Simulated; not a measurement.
Input

```yaml
crystal:
  lattice:
    - [0.0, 1.9705765473, 1.9705765473]
    - [1.9705765473, 0.0, 1.9705765473]
    - [1.9705765473, 1.9705765473, 0.0]
  atoms:
    - { symbol: Pt, position: [0.0, 0.0, 0.0] }
hamiltonian:
  xc: r2scan
  pseudopotentials:
    kind: paw
    paw:
      Pt: "pseudopotentials/Pt.paw"
basis:
  ecutwfc: 350
  fft_grid_basis: typed
kpoints:
  mp_grid: { grid: [14, 14, 14], shift: [0, 0, 0] }
magnetization:
  spin_polarized: false
scf:
  occupations: { method: fermi_dirac, width: 0.1 }
  lower_state_search: "off"
output:
  stress: true
```

Output

```
Warning: basis.ecutwfc = 350 eV is below the records' recommended 500 eV, and the density's cutoff is lower with it unless basis.ecutrho_ratio is high enough to keep the records' density cutoff: compare with a run at a higher cutoff
Engine: dft, aarch64-unknown-linux-gnu
Pseudopotentials: kind: paw
Pseudopotential: Pt, paw, valence charge 18, recommended cutoff 500 eV (meta_gga) 
Functional definition: r2SCAN
  parameter k0 = 0.174
  parameter k1 = 0.065
  parameter a1 = 4.9479
  exchange = r2scan_x(k0 = k0, k1 = k1, a1 = a1)
  correlation = r2scan_c
Crystal: 1 atoms, lattice volume = 15.304 Å³
Basis set: ecut = 350 eV, 259 PW (Γ), exchange–correlation on 72×72×72 points (64 copies of the dense FFT grid, shifted against one another)
Bands: 13, of which v1, the nominal top of the filled ones, is band 9 counted from 1 (8 counted from 0)
Symmetry: 48 space group operations
Space group: Fm-3m (ITA 225), of the structure as read, at distance tolerance 2.5e-5 Å
k-points: 104 of 2744
Non-local potential: Pt, projectors of the file, l = 0: 3, l = 1: 2, l = 2: 2, l = 3: 1
PAW form: soft (Blöchl's): semilocal exchange-correlation on the pseudo side does not see the compensation charge
PAW frozen core: Pt, regenerated for the run's functional (the file was generated under x = pbe(κ = 0.804, μ = 0.2195149727645171), c = pbe(β = 0.06672455060314922))
PAW one-centre angular grid: Pt, 590 points (default); XC on 160 Gauss nodes
Initial density: superposition of atomic densities (neutral atoms: chi_scale 0, normalization atom), corrected by the library's trained network
Initial wavefunctions: pseudopotential atomic-orbital guess
Functional: x = r2scan, c = r2scan; τ floored in thin density (d = 2e-4 eV/Å³)
SCF iter   1: F=-12536.799529 eV  HF=-12536.803959 eV  |F-HF|=4.43e-3  |Δ(HF+E_count)|=         —  Δρ=1.33e-2  dr2=2.13e-2  dr2_τ=1.21e-2  ethr=1.77e-3  ⟨swp⟩=4.9  Hψ=7658  notcnv=0
SCF iter   2: F=-12536.807630 eV  HF=-12536.808331 eV  |F-HF|=7.01e-4  |Δ(HF+E_count)|=   4.37e-3  Δρ=6.43e-3  dr2=4.16e-3  dr2_τ=6.51e-4  ethr=1.18e-4  ⟨swp⟩=1.8  Hψ=2754  notcnv=0
SCF iter   3: F=-12536.808747 eV  HF=-12536.808731 eV  |F-HF|=1.56e-5  |Δ(HF+E_count)|=   4.00e-4  Δρ=1.21e-3  dr2=1.40e-4  dr2_τ=8.73e-6  ethr=2.31e-5  ⟨swp⟩=2.2  Hψ=2222  notcnv=0
SCF iter   4: F=-12536.808770 eV  HF=-12536.808773 eV  |F-HF|=3.13e-6  |Δ(HF+E_count)|=   4.17e-5  Δρ=2.05e-4  dr2=5.39e-6  dr2_τ=6.29e-7  ethr=7.76e-7  ⟨swp⟩=2.0  Hψ=2270  notcnv=0
SCF iter   5: F=-12536.808776 eV  HF=-12536.808776 eV  |F-HF|=5.30e-8  |Δ(HF+E_count)|=   2.94e-6  Δρ=3.39e-5  dr2=8.74e-8  dr2_τ=9.00e-9  ethr=2.99e-8  ⟨swp⟩=2.6  Hψ=2167  notcnv=0
SCF iter   6: F=-12536.808776 eV  HF=-12536.808776 eV  |F-HF|=8.43e-9  |Δ(HF+E_count)|=   7.52e-8  Δρ=1.65e-5  dr2=2.15e-8  dr2_τ=1.83e-9  ethr=4.86e-10  ⟨swp⟩=2.6  Hψ=4696  notcnv=0
SCF 1 converged in 6 iterations: F = -12536.808776 eV  dr2 = 2.15e-8
SCF converged after 6 iterations
Free energy (F): -12536.808776 eV
Harris-Foulkes:  -12536.808776 eV  (|F-HF|=8.43e-9)
Internal energy: -12536.758537 eV  (E = F + TS)
E sigma→0 (E₀):  -12536.783657 eV
Entropy (-TS):   -0.050238 eV (-50.238 meV/atom)
Fermi energy:    22.675409 eV
--- Per-component energies (eV) ---
  E_band       = -153.924654
  E_kinetic    = 638.089952
  E_local      = -1485.138582  (includes V_loc(G=0)·N_el)
  E_nonlocal   = 201.781118
  E_hartree    = 552.496196
  E_xc         = -250.227927
  E_vxc        = -337.697949  (∫ρ·V_xc dr)
  E_paw        = -9479.778644  (= ΣΔE_a)
  E_vpaw       = -297.531928  (= ΣTr[D̂ρ^β])
  E_aug_tail   = 0.000518  (compensation charges beyond the density's cutoff)
  E_vtau       = 21.574783  (kinetic-family band-sum trace: ∫τ·v_τ [+ j·A + Jᵃ·Aᵃ] dr)
  E_ewald      = -2713.749674
  E_core_change = -0.231494  (= ΣΔE_core)
  E_smearing   = -0.050238  (= −TS)
  E_closure    = 0.000000  (closes the sum)
  Σ components = -12536.808776   (vs F -12536.808776, Δ=0.00e0)
--- Stress (GPa, compression-positive) ---
       -0.115745       0.000000      -0.000000
       -0.000000      -0.115745      -0.000000
       -0.000000       0.000000      -0.115745
  P = ⅓ Tr σ = -0.1157 GPa (-1.157 kbar)
```

Launched by

```sh
dft run input.yaml --threads 2 --pin off --max-ram 5120MiB --backend cpu --events-out ev --progress --plain --runs-dir out
```

On 2 threads of Arm Neoverse V2 (shared host) this took about 0.95 s of wall time and 1.7 s of CPU time, with 0.28 GiB at the peak.
